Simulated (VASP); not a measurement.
## CdGeAs2 (II-IV-V2 ordering on zincblende lattice): gaps by functional in VASP

```
Cd Ge As
1.0
     2.09315    1.20848    6.85068
    -2.09315    1.20848    6.85068
     0.00000   -2.41697    6.85068
Cd Ge As
1 1 2
Direct
  0.00444 0.00444 0.00444
  0.49380 0.49380 0.49380
  0.37841 0.37841 0.37841
  0.87335 0.87335 0.87335
```

All runs share this cell. Band v is the last that the valence electrons fill when counted band by band, and c is the next. A negative gap between them is a band overlap, as in a metal.

```json
{"level": "PBE", "gap (eV)": "-0.72", "least direct gap (eV)": "0.00", "pressure (GPa)": "2.3"}
{"level": "LDA", "gap (eV)": "-0.80", "least direct gap (eV)": "0.00", "pressure (GPa)": "-2.2"}
{"level": "PBEsol", "gap (eV)": "-0.77", "least direct gap (eV)": "0.00", "pressure (GPa)": "-0.5"}
```

Run times: 3 timed runs behind this (inputs of 4 atoms) took 6.1 to 6.5 min of wall time each, on one MPI rank of Intel Xeon Platinum 8488C. The hosts were shared with other jobs.
